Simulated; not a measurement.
Start of a relaxation of Li2O:

Space group C2/m (No. 12). a = 5.486 Å, b = 2.683 Å, c = 4.766 Å, α = 90.00°, β = 96.41°, γ = 90.00°
```csv
atom,site,symmetry,x,y,z
Li,4i,m,0.6458,0.0000,0.2332
O,2a,2/m,0.0000,0.0000,0.0000
```

Computed with DFT PBE, scalar-relativistic, plane waves, PAW. Cutoff 420 eV, Gaussian smearing, Γ-centred meshes. Cell and atoms relax first on a coarse mesh, the cell is then made exact in the group found at 0.06 to 0.08 Å, and last on a converged mesh; the steps can't lower the symmetry of their start. No spin polarisation.

A guess keeps its type if space group and coordination stay and the shape of the cell changes little (axis ratios within about 15 %, angles within 6°); the volume may change.

Task: Does it keep its structure type, or change into something else?

Result: It doesn't keep its type. The symmetry goes from C2/m (No. 12) to Fm-3m (No. 225). The end has the anti-fluorite type. The volume per atom shrinks by 29.0 %, from 11.6 to 8.3 Å³. The shortest distance goes from 1.86 Å (Li–O) to 2.00 Å (Li–O). Counting neighbours within 15 % of an atom's shortest distance, the start has Li 2, O 4 and the end Li 4, O 8. In detail, at the end around Li lie 4 O at 2.00 Å and 6 Li at 2.31 Å; O has 8 Li at 2.00 Å.

Space group Fm-3m (No. 225). a = 4.626 Å, b = 4.626 Å, c = 4.626 Å, α = 90.00°, β = 90.00°, γ = 90.00°
```csv
atom,site,symmetry,x,y,z
Li,8c,-43m,0.2500,0.2500,0.7500
O,4a,m-3m,0.0000,0.0000,0.0000
```

Energies over the elements count from the elements' standard structures at the same level (O₂ as a molecule), with no fitted energy shifts.

Task: At what energy does it end?

Result: −1.841 eV/atom. It lies below the elements, which doesn't yet make it stable against other compounds or structures.

The last run used an 8×8×8 mesh for its 3-atom cell and Gaussian smearing of 0.02 eV. Symmetry constrained the relaxation, so the result can be a saddle point.

Cost: 3 of the runs behind this (inputs of 3 atoms; 1 unconverged or failed) lasted 1.2 to 14 s of wall time each, on one thread of Arm Neoverse V2. Launch command: `dft run input.yaml --threads 1 --pin off --max-ram 2560MiB --backend cpu --events-out ev --progress --plain --runs-dir out`. The hosts were shared with other jobs. The program was a development build.
